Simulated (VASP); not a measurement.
# Settings for PbTe: band structure

PbTe, Fm-3m (no. 225), 2 atoms in the cell. TB-mBJ; PAW potentials Pb_d, Te (PBE set). VASP 6.6.1.

Wanted: band energies at the path's corners within 0.006 eV; gap on the path within 0.003 eV.

What the run is for: bands; Route: KPOINTS_OPT.

Band energies at the path's corners: the two highest filled and two next bands alone, counted from the valence top.

POSCAR:
```
TePb
1.0
    0.0000000000      3.2310000000      3.2310000000
    3.2310000000      0.0000000000      3.2310000000
    3.2310000000      3.2310000000      0.0000000000
Pb Te
1 1
Direct
    0.0000000000      0.0000000000      0.0000000000
    0.5000000000      0.5000000000      0.5000000000
```

The series start from Plane-wave cutoff (eV): 280; k-point mesh: 5 × 5 × 5; k points a path segment: 12; Precision mode (PREC): Accurate; Aspherical gradient terms in the spheres (LASPH): yes; Electronic threshold (eV): 1e-6. Each series keeps the choices made before it, and each single choice may use up half of a tolerance. Times cover all steps of a run.

## Plane-wave cutoff (eV)

| Plane-wave cutoff (eV) | Band energies at the path's corners, largest deviation (eV) | Gap on the path (eV) | Time (s) |
|---|---|---|---|
| 190 | 0.0334 | 1.1329 | 24 |
| 240 | 0.0076 | 1.1208 | 23 |
| 280 | 0.0053 | 1.1203 | 37 |
| 310 | 0.0034 | 1.1198 | 40 |
| 380 | 0.0007 | 1.1191 | 48 |
| 480 (reference) | 0.0000 | 1.1187 | 57 |

Chosen: 380, the loosest value from which every tighter one stays within half of the tolerance.

## k-point mesh

| k-point mesh | Band energies at the path's corners, largest deviation (eV) | Gap on the path (eV) |
|---|---|---|
| 2 × 2 × 2 | 0.1184 | 1.2127 |
| 3 × 3 × 3 | 0.0108 | 1.1128 |
| 4 × 4 × 4 | 0.0097 | 1.1167 |
| 5 × 5 × 5 | 0.0033 | 1.1191 |
| 6 × 6 × 6 | 0.0021 | 1.1198 |
| 8 × 8 × 8 | 0.0004 | 1.1209 |
| 9 × 9 × 9 (reference) | 0.0000 | 1.1211 |

Chosen: 6 × 6 × 6.

## k points a path segment

| k points a path segment | Band energies at the path's corners, largest deviation (eV) | Gap on the path (eV) | Time (s) |
|---|---|---|---|
| 5 | 0.0000 | 1.1198 | 43 |
| 8 | 0.0000 | 1.1198 | 49 |
| 12 | 0.0000 | 1.1198 | 58 |
| 20 | 0.0000 | 1.1198 | 76 |
| 32 (reference) | 0.0000 | 1.1198 | 102 |

Chosen: 5.

## Precision mode (PREC)

| Precision mode (PREC) | Band energies at the path's corners, largest deviation (eV) | Gap on the path (eV) | Time (s) |
|---|---|---|---|
| SingleN | 0.0123 | 1.1281 | 22 |
| Normal | 0.0005 | 1.1201 | 23 |
| Accurate (reference) | 0.0000 | 1.1198 | 43 |

Chosen: Normal.

## Aspherical gradient terms in the spheres (LASPH)

| Aspherical gradient terms in the spheres (LASPH) | Band energies at the path's corners, largest deviation (eV) | Gap on the path (eV) | Time (s) |
|---|---|---|---|
| yes | 0.0000 | 1.1201 | 23 |
| no | 0.0001 | 1.1202 | 15 |

Chosen: no, the fastest of those that stay within half of the tolerance.

## Electronic threshold (eV)

| Electronic threshold (eV) | Band energies at the path's corners, largest deviation (eV) | Gap on the path (eV) | Time (s) |
|---|---|---|---|
| 0.001 | 0.0034 | 1.1242 | 9.6 |
| 0.0001 | 0.0012 | 1.1190 | 12 |
| 1e-5 | 0.0003 | 1.1199 | 12 |
| 1e-6 | 0.0000 | 1.1202 | 15 |
| 1e-7 (reference) | 0.0000 | 1.1202 | 17 |

Chosen: 0.0001.

## All choices together

| Input | Band energies at the path's corners, largest deviation (eV) | Gap on the path (eV) |
|---|---|---|
| the program's defaults (naive) | 0.0166 | 1.1406 |
| chosen settings | 0.0018 | 1.1190 |
| reference settings throughout | 0.0000 | 1.1207 |

The tolerance is met.

## The input

INCAR.step1:
```
SYSTEM = TePb
  ISMEAR = 0
  SIGMA = 0.03
  LWAVE = .TRUE.
  LCHARG = .FALSE.
  NBANDS = 22
  PREC = Normal
  LASPH = .FALSE.
  LREAL = .FALSE.
  ALGO = Normal
  EDIFF = 1E-4
  NELM = 120
  GGA_COMPAT = .FALSE.
  ENCUT = 380
  EFERMI = MIDGAP
  GGA = PE
```

INCAR.step2, as INCAR.step1 but for:
```
- LWAVE = .TRUE.
- GGA = PE
+ METAGGA = MBJ
+ LWAVE = .FALSE.
+ LMIXTAU = .TRUE.
+ ISTART = 1
```

KPOINTS:
```
Automatic mesh
0
Gamma
  6 6 6
  0 0 0
```

KPOINTS_OPT:
```
path GXWKGLUWLK,UX
5
line-mode
reciprocal
 0.0000000000  0.0000000000  0.0000000000  G
 0.5000000000  0.0000000000  0.5000000000  X

 0.5000000000  0.0000000000  0.5000000000  X
 0.5000000000  0.2500000000  0.7500000000  W

 0.5000000000  0.2500000000  0.7500000000  W
 0.3750000000  0.3750000000  0.7500000000  K

 0.3750000000  0.3750000000  0.7500000000  K
 0.0000000000  0.0000000000  0.0000000000  G

 0.0000000000  0.0000000000  0.0000000000  G
 0.5000000000  0.5000000000  0.5000000000  L

 0.5000000000  0.5000000000  0.5000000000  L
 0.6250000000  0.2500000000  0.6250000000  U

 0.6250000000  0.2500000000  0.6250000000  U
 0.5000000000  0.2500000000  0.7500000000  W

 0.5000000000  0.2500000000  0.7500000000  W
 0.5000000000  0.5000000000  0.5000000000  L

 0.5000000000  0.5000000000  0.5000000000  L
 0.3750000000  0.3750000000  0.7500000000  K

 0.6250000000  0.2500000000  0.6250000000  U
 0.5000000000  0.0000000000  0.5000000000  X
```

Commands (each step's output is kept before the next begins):
```
cat potpaw_PBE.64/Pb_d/POTCAR potpaw_PBE.64/Te/POTCAR > POTCAR
cp INCAR.step1 INCAR
mpirun -np 1 vasp_std > vasp.out
cp INCAR.step2 INCAR
mpirun -np 1 vasp_std > vasp.out
```

Limits: Spin-orbit coupling is off, though it shifts bands of the heavy elements by a tenth of an eV or more; 5 points a segment give these numbers, but are too few to draw the bands.

The chosen input took VASP 6.6.1 12 s on 1 core (Intel Xeon 6975P-C (Granite Rapids)), a shared host.

## An input that fails: cutoff far too low

It runs to its end, but against the unchanged starting input it is off by 2.3005 eV in the band energies at the path's corners, 1.6656 eV in the gap on the path.

Changes against the starting input:
```
(all steps)
- NELM = 120
- ENCUT = 280
+ NELM = 93
+ ENCUT = 110
```
